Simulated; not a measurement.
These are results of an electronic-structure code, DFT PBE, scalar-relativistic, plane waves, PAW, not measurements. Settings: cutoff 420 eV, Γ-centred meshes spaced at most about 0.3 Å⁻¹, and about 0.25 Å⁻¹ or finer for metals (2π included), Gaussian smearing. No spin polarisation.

Each guess is relaxed in cell and atoms at zero pressure, on a coarse mesh first where it starts far from rest and then on a converged one. The steps can't lower the symmetry of the start, but it can rise. Energies are static (0 K, no zero-point motion).

Two unrelaxed guesses for Al₄Te:

A.

Space group Pm-3m (No. 221). a = 4.491 Å, b = 4.491 Å, c = 4.491 Å, α = 90.00°, β = 90.00°, γ = 90.00°
| atom | site | symmetry | x | y | z |
| --- | --- | --- | --- | --- | --- |
| Al | 1b | m-3m | 0.5000 | 0.5000 | 0.5000 |
| Al | 3c | 4/mm.m | 0.0000 | 0.5000 | 0.5000 |
| Te | 1a | m-3m | 0.0000 | 0.0000 | 0.0000 |

B.

Space group P-43m (No. 215). a = 4.732 Å, b = 4.732 Å, c = 4.732 Å, α = 90.00°, β = 90.00°, γ = 90.00°
```csv
atom,site,symmetry,x,y,z
Al,4e,.3m,0.2500,0.2500,0.2500
Te,1a,-43m,0.0000,0.0000,0.0000
```

Question: Do they relax into the same structure? If not, which is lower?

Answer: No. A ends lower, by 17 meV/atom. A: Pm-3m at 18.1 Å³/atom → Pm-3m at 25.4 Å³/atom; B: P-43m at 21.2 Å³/atom → P-43m at 25.1 Å³/atom. Counting Al atoms around Te (those within 1.25 times the shortest such distance or 1.15 times the sum of covalent radii; a plus sign parts nearer from farther groups; the shortest distance is added where it is long for a bond), the end of A has Te 12+8 from 3.6 Å and the end of B has Te 4. End of A. Conventional cell: a = 5.025 Å. Around Al on a site of symmetry m-3m lie 6 Al at 2.51 Å; around Al on a site of symmetry 4/mmm lie 2 Al at 2.51 Å, 4 Te at 3.55 Å and 8 Al at 3.55 Å; around Te lie 12 Al at 3.55 Å and 8 Al at 4.35 Å. End of B. Conventional cell: a = 5.004 Å. Around Al lie 3 Al at 2.64 Å and 1 Te at 2.71 Å; around Te lie 4 Al at 2.71 Å.

Ends held by symmetry can be saddle points. Neither end is the lowest form computed: that has space group I4/mmm (No. 139) and lies 249 meV/atom below the better end. Even the lowest of the cells shown lies +0.41 eV/atom against the elements. The k mesh leaves some 4 meV/atom of noise in the energy of each metallic cell. Spin–orbit coupling, which can matter for Te, is left out. Some structure types and database cells were kept out of the candidates from the start, so a known form may be missing.
